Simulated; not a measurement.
An input:

```yaml
crystal:
  lattice:
    - [-1.5326308274, 1.5326308274, 1.5326308274]
    - [1.5326308274, -1.5326308274, 1.5326308274]
    - [1.5326308274, 1.5326308274, -1.5326308274]
  atoms:
    - { symbol: Ru, position: [0.0, 0.0, 0.0], spin: 1.256 }
hamiltonian:
  xc: r2scan
  pseudopotentials:
    kind: paw
    paw:
      Ru: "pseudopotentials/Ru.paw"
basis:
  ecutwfc: 500
  fft_grid_basis: typed
kpoints:
  mp_grid: { grid: [24, 24, 24], shift: [0, 0, 0] }
magnetization:
  spin_polarized: true
scf:
  occupations: { method: fermi_dirac, width: 0.05 }
```

Output

```
Engine: dft, aarch64-unknown-linux-gnu
Pseudopotentials: kind: paw
Pseudopotential: Ru, paw, valence charge 16, recommended cutoff 500 eV (meta_gga) 
Functional definition: r2SCAN
  parameter k0 = 0.174
  parameter k1 = 0.065
  parameter a1 = 4.9479
  exchange = r2scan_x(k0 = k0, k1 = k1, a1 = a1)
  correlation = r2scan_c
Crystal: 1 atoms, lattice volume = 14.400 Å³
Basis set: ecut = 500 eV, 369 PW (Γ), exchange–correlation on 80×80×80 points (64 copies of the dense FFT grid, shifted against one another)
Bands: 13, of which v1, the nominal top of the filled ones, is band 8 counted from 1 (7 counted from 0)
Symmetry: 48 space group operations
Space group: Im-3m (ITA 229), of the structure as read, at distance tolerance 2.4e-5 Å
Magnetic group: BNS 229.140 (UNI 1642), of the structure as read, at distance tolerance 2.4e-5 Å
k-points: 413 of 13824
Non-local potential: Ru, projectors of the file, l = 0: 3, l = 1: 2, l = 2: 2, l = 3: 1
PAW form: soft (Blöchl's): semilocal exchange-correlation on the pseudo side does not see the compensation charge
PAW frozen core: Ru, regenerated for the run's functional (the file was generated under x = pbe(κ = 0.804, μ = 0.2195149727645171), c = pbe(β = 0.06672455060314922))
PAW one-centre angular grid: Ru, 590 points (default); XC on 160 Gauss nodes
Initial density: superposition of atomic densities (chi_scale 0.1, normalization cell)
Starting moments: Σ|m| = 1.256 μB on 1 of 1 site
Initial wavefunctions: pseudopotential atomic-orbital guess
Functional: x = r2scan, c = r2scan; τ floored in thin density (d = 2e-4 eV/Å³)
SCF iter   1: F=—  HF=-5890.790807 eV  |F-HF|=—  |Δ(HF+E_count)|=         —  Δρ=5.84e-2 (↑5.04e-2 ↓5.84e-2)  dr2=1.54e0  dr2_τ=1.46e-2  dr2_m=4.82e-2  M=1.052 μB ∫|m|=1.052 μB  β_m=1.00  ethr=3.10e-3  ⟨swp⟩=6.0  Hψ=59463  notcnv=0
Mixer restart at iter 1: flushing history
SCF iter   2: F=—  HF=-5890.152070 eV  |F-HF|=—  |Δ(HF+E_count)|=   6.39e-1  Δρ=2.60e-2 (↑1.42e-2 ↓2.60e-2)  dr2=1.73e-1  dr2_τ=7.82e-3  dr2_m=1.52e-2  M=1.084 μB ∫|m|=1.103 μB  β_m=1.00  ethr=3.10e-3  ⟨swp⟩=2.9  Hψ=27117  notcnv=0  defer=207  κ⁻¹=1.0e0(r=1)
SCF iter   3: F=—  HF=-5890.164793 eV  |F-HF|=—  |Δ(HF+E_count)|=         —  Δρ=1.40e-2 (↑1.07e-2 ↓1.40e-2)  dr2=1.56e-2  dr2_τ=1.65e-3  dr2_m=1.23e-2  M=1.240 μB ∫|m|=1.280 μB  β_m=1.00  ethr=1.08e-3  ⟨swp⟩=2.7  Hψ=20684  notcnv=0  defer=207
Mixer restart at iter 3: flushing history
SCF iter   4: F=—  HF=-5890.169049 eV  |F-HF|=—  |Δ(HF+E_count)|=   4.26e-3  Δρ=8.34e-3 (↑6.75e-3 ↓8.34e-3)  dr2=7.34e-3  dr2_τ=5.91e-4  dr2_m=3.27e-3  M=1.311 μB ∫|m|=1.359 μB  β_m=1.00  ethr=9.72e-5  ⟨swp⟩=2.3  Hψ=17893  notcnv=0  defer=207  κ⁻¹=1.0e0(r=1)
SCF iter   5: F=—  HF=-5890.166029 eV  |F-HF|=—  |Δ(HF+E_count)|=   3.02e-3  Δρ=2.72e-3 (↑2.72e-3 ↓2.23e-3)  dr2=8.81e-4  dr2_τ=5.72e-5  dr2_m=2.07e-4  M=1.386 μB ∫|m|=1.447 μB  β_m=1.00  ethr=4.59e-5  ⟨swp⟩=2.0  Hψ=19757  notcnv=0  defer=208  κ⁻¹=1.3e-2(r=2)
SCF iter   6: F=—  HF=-5890.167089 eV  |F-HF|=—  |Δ(HF+E_count)|=   1.06e-3  Δρ=1.39e-3 (↑1.39e-3 ↓9.93e-4)  dr2=1.85e-4  dr2_τ=2.04e-5  dr2_m=9.83e-5  M=1.359 μB ∫|m|=1.421 μB  β_m=1.00  ethr=5.51e-6  ⟨swp⟩=2.0  Hψ=19249  notcnv=0  defer=207  κ⁻¹=4.8e-3(r=3)
SCF iter   7: F=—  HF=-5890.167675 eV  |F-HF|=—  |Δ(HF+E_count)|=   5.86e-4  Δρ=5.72e-4 (↑5.72e-4 ↓3.74e-4)  dr2=2.69e-5  dr2_τ=3.35e-6  dr2_m=1.80e-5  M=1.340 μB ∫|m|=1.400 μB  β_m=1.00  ethr=1.16e-6  ⟨swp⟩=2.1  Hψ=16995  notcnv=0  defer=207  κ⁻¹=2.7e-3(r=4)
SCF iter   8: F=—  HF=-5890.167676 eV  |F-HF|=—  |Δ(HF+E_count)|=   1.27e-6  Δρ=2.01e-4 (↑1.77e-4 ↓2.01e-4)  dr2=7.70e-7  dr2_τ=5.62e-7  dr2_m=3.69e-6  M=1.332 μB ∫|m|=1.391 μB  β_m=1.00  ethr=1.68e-7  ⟨swp⟩=2.4  Hψ=17247  notcnv=0  defer=207  κ⁻¹=1.6e-4(r=5)
SCF iter   9: F=—  HF=-5890.167656 eV  |F-HF|=—  |Δ(HF+E_count)|=   2.06e-5  Δρ=1.03e-4 (↑8.74e-5 ↓1.03e-4)  dr2=2.53e-7  dr2_τ=1.44e-7  dr2_m=8.33e-7  M=1.337 μB ∫|m|=1.397 μB  β_m=1.00  ethr=4.81e-9  ⟨swp⟩=2.0  Hψ=17586  notcnv=0  defer=207  κ⁻¹=8.3e-6(r=6)
SCF iter  10: F=—  HF=-5890.167649 eV  |F-HF|=—  |Δ(HF+E_count)|=   6.54e-6  Δρ=2.87e-5 (↑2.87e-5 ↓2.57e-5)  dr2=9.72e-8  dr2_τ=1.08e-8  dr2_m=7.39e-9  M=1.342 μB ∫|m|=1.402 μB  β_m=1.00  ethr=1.58e-9  ⟨swp⟩=2.0  Hψ=17553  notcnv=0  defer=207  κ⁻¹=1.3e-6(r=7)
SCF iter  11: F=—  HF=-5890.167651 eV  |F-HF|=—  |Δ(HF+E_count)|=   1.43e-6  Δρ=1.24e-5 (↑9.64e-6 ↓1.24e-5)  dr2=1.50e-8  dr2_τ=1.19e-9  dr2_m=4.41e-9  M=1.342 μB ∫|m|=1.402 μB  β_m=1.00  ethr=6.08e-10  ⟨swp⟩=2.0  Hψ=17393  notcnv=0  defer=207  κ⁻¹=2.9e-7(r=8)
SCF iter  12: F=—  HF=-5890.167651 eV  |F-HF|=—  |Δ(HF+E_count)|=   2.58e-7  Δρ=3.58e-6 (↑2.37e-6 ↓3.58e-6)  dr2=5.22e-10  dr2_τ=1.30e-10  dr2_m=1.01e-9  M=1.342 μB ∫|m|=1.402 μB  β_m=1.00  ethr=9.38e-11  ⟨swp⟩=2.0  Hψ=17472  notcnv=0  defer=207  κ⁻¹=3.5e-8(r=8)
SCF iter  13: F=—  HF=-5890.167651 eV  |F-HF|=—  |Δ(HF+E_count)|=   2.00e-8  Δρ=9.48e-6 (↑5.68e-6 ↓9.48e-6)  dr2=3.56e-9  dr2_τ=8.85e-10  dr2_m=7.18e-9  M=1.342 μB ∫|m|=1.402 μB  β_m=1.00  ethr=3.26e-12  ⟨swp⟩=1.0  Hψ=31523  notcnv=0  κ⁻¹=2.0e-8(r=8)
SCF iter  14: F=-5890.167651 eV  HF=-5890.167651 eV  |F-HF|=6.07e-9  |Δ(HF+E_count)|=   1.94e-8  Δρ=4.80e-6 (↑2.71e-6 ↓4.80e-6)  dr2=1.20e-9  dr2_τ=2.12e-10  dr2_m=1.68e-9  M=1.342 μB ∫|m|=1.402 μB  ethr=3.26e-12  ⟨swp⟩=2.9  Hψ=22211  notcnv=0
SCF 1 converged in 14 iterations: F = -5890.167651 eV  dr2 = 1.20e-9
this state was not tested for a lower state beside it, because the mixer in use, unlike msr1, does not test its closes by its own steps (another_mixer; see scf.mixing.algorithm and scf.lower_state_search)
SCF converged after 14 iterations
Magnetization: 1.3422 μB (8.6711 up, 7.3289 down)
Absolute magnetization: 1.4022 μB (∫|ρ↑−ρ↓|, with the PAW one-centre terms)
Spin contamination: 0.0252 ħ² per cell (⟨S²⟩ above its minimum at these occupations)
Per-site moments (μB) at R_I (Å): [(1.3325642422399708, 1.0950202157000397)]
Free energy (F): -5890.167651 eV
Harris-Foulkes:  -5890.167651 eV  (|F-HF|=6.07e-9)
Internal energy: -5890.159125 eV  (E = F + TS)
E sigma→0 (E₀):  -5890.163388 eV
Entropy (-TS):   -0.008526 eV (-8.526 meV/atom)
Fermi energy:    21.900453 eV
--- Per-component energies (eV) ---
  E_band       = -90.164173
  E_kinetic    = 513.494650
  E_local      = -1321.207386  (includes V_loc(G=0)·N_el)
  E_nonlocal   = 344.748502
  E_hartree    = 424.834435
  E_xc         = -183.679379
  E_vxc        = -266.070512  (∫ρ·V_xc dr)
  E_paw        = -3479.752827  (= ΣΔE_a)
  E_vpaw       = -229.566063  (= ΣTr[D̂ρ^β])
  E_aug_tail   = 0.000093  (compensation charges beyond the density's cutoff)
  E_vtau       = 18.766254  (kinetic-family band-sum trace: ∫τ·v_τ [+ j·A + Jᵃ·Aᵃ] dr)
  E_ewald      = -2188.286256
  E_core_change = -0.310956  (= ΣΔE_core)
  E_smearing   = -0.008526  (= −TS)
  E_closure    = 0.000000  (closes the sum)
  Σ components = -5890.167651   (vs F -5890.167651, Δ=0.00e0)
```

A run of the calculation behind this needed 14 s (wall time) on 2 threads of Arm Neoverse V1, with a peak memory of 0.43 GiB. Launch command: `dft run input.yaml --threads 2 --pin off --max-ram 6144MiB --backend cpu --events-out ev --progress --plain --runs-dir out`. The host was shared, so the time is rough. The program was a development build.
